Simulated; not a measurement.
**k/cubic_perovskite: the band gap up the ladder of functionals**

The task here is to estimate one member of a computed series from the others.

Program: an electronic-structure code. PAW datasets, plane waves. (Calculated; spin-unpolarised; the phase may be known or hypothetical.)

### Starting point

The cell was relaxed beforehand with r2SCAN.

The symmetry is P4/mmm (No. 123, tetragonal); a = 3.951 Å, c = 7.899 Å in the conventional setting, 12.33 Å³ an atom. Near Sr stand 12 O at 2.75–2.79 Å; near Ti stand 6 O at 1.93–2.01 Å; near O stand 2 Ti at 1.98 Å and 2 Sr at 2.75 Å and 2 Ba at 2.84 Å; near O stand 2 Ti at 1.93 Å and 4 Sr at 2.79 Å; near Ba stand 12 O at 2.79–2.84 Å.

The structure in full:

```cif
data_structure
_symmetry_space_group_name_H-M 'P 1'
_symmetry_Int_Tables_number 1
_cell_length_a 3.9513
_cell_length_b 3.9513
_cell_length_c 7.8993
_cell_angle_alpha 90.000
_cell_angle_beta 90.000
_cell_angle_gamma 90.000
_cell_volume 123.33
loop_
_atom_site_label
_atom_site_type_symbol
_atom_site_fract_x
_atom_site_fract_y
_atom_site_fract_z
_atom_site_occupancy
Sr1 Sr 0.00000 0.00000 0.00000 1
Ti1 Ti 0.50000 0.50000 0.24495 1
O1 O 0.00000 0.50000 0.24169 1
O2 O 0.50000 0.00000 0.24169 1
O3 O 0.50000 0.50000 0.00000 1
Ba1 Ba 0.00000 0.00000 0.50000 1
Ti2 Ti 0.50000 0.50000 0.75505 1
O4 O 0.00000 0.50000 0.75831 1
O5 O 0.50000 0.00000 0.75831 1
O6 O 0.50000 0.50000 0.50000 1
```

The first run:

The input, input.yaml:

```yaml
crystal:
  lattice:
    - [3.9513020058, 0.0, 0.0]
    - [0.0, 3.9513020058, 0.0]
    - [0.0, 0.0, 7.8992839027]
  atoms:
    - { symbol: Sr, position: [0.0, 0.0, 0.0] }
    - { symbol: Ti, position: [0.5, 0.5, 0.2449527192] }
    - { symbol: O, position: [0.0, 0.5, 0.2416949458] }
    - { symbol: O, position: [0.5, 0.0, 0.2416949458] }
    - { symbol: O, position: [0.5, 0.5, 0.0] }
    - { symbol: Ba, position: [0.0, 0.0, 0.5] }
    - { symbol: Ti, position: [0.5, 0.5, 0.7550472808] }
    - { symbol: O, position: [0.0, 0.5, 0.7583050542] }
    - { symbol: O, position: [0.5, 0.0, 0.7583050542] }
    - { symbol: O, position: [0.5, 0.5, 0.5] }
kpoints:
  mp_grid: { grid: [6, 6, 4] }
  band_path:
    path:
      - [[0.0, 0.0, 0.0], [4.746851553307e-51, 0.5, 0.0], [0.5, 0.5, 0.0], [0.0, 0.0, 0.0], [0.0, 0.0, 0.5], [4.746851553307e-51, 0.5, 0.5], [0.5, 0.5, 0.5], [0.0, 0.0, 0.5]]
      - [[4.746851553307e-51, 0.5, 0.0], [4.746851553307e-51, 0.5, 0.5]]
      - [[0.5, 0.5, 0.0], [0.5, 0.5, 0.5]]
    npoints: 10
hamiltonian:
  xc: pbe
scf:
  occupations: { method: fermi_dirac, width: 0.02 }
  n_extra_bands: 6
output:
  forces: true
  stress: true
  eigenvalues: true
```

Started as:

```console
$ dft run input.yaml --threads 2 --pin off --max-ram 29491MiB --backend cpu --events-out ev --progress --plain --runs-dir out
```

Among the steps run: PBE band path; r2SCAN at the same geometry; HSE06; PBE+SOC at the same geometry; PBE0.

One table of the session follows, with a row left open; its other results are not shown here.

| level | gap (eV) |
| --- | --- |
| PBE | 1.85 |
| r2SCAN | 2.21 |
| HSE06 | 3.26 |
| PBE+SOC | 1.84 |
| PBE0 | ? |

**Question.** Estimate the row for PBE0.

**Answer.** gap (eV): 4.00. In the column «gap (eV)» it is the highest.

Meshes: PBE 6×6×4, r2SCAN 6×6×4, HSE06 4×4×2, PBE+SOC 6×6×4, PBE0 4×4×2

PBE+SOC gives the least gap, 1.84 eV, and PBE0 the largest, 4.00 eV. Against HSE06, PBE is short by 1.41 eV, at 57 % of it, and r2SCAN 68 %. PBE0 lies 0.75 eV above HSE06, which differs from it by screening the long-range exchange.

Limits of these values: Warnings in the runs' records: stress exchange threshold loose, stress scf threshold loose.

Run times: 5 timed runs behind this (inputs of 10 atoms) needed 7.3 to 44 s of wall time each (median 12 s), on 2 threads of AMD EPYC 7R13 (Zen 3), plus one NVIDIA H100 GPU for 3 of the runs. Among them: PBE band structure, 9 s on 2 threads; r2SCAN single point, 12 s on 2 threads; HSE06 single point, 35 s on one NVIDIA H100 GPU, with 2 threads; PBE0 single point, 44 s on one NVIDIA H100 GPU, with 2 threads. This isn't a like-for-like benchmark. The hosts were shared with other jobs. The program was a development build.
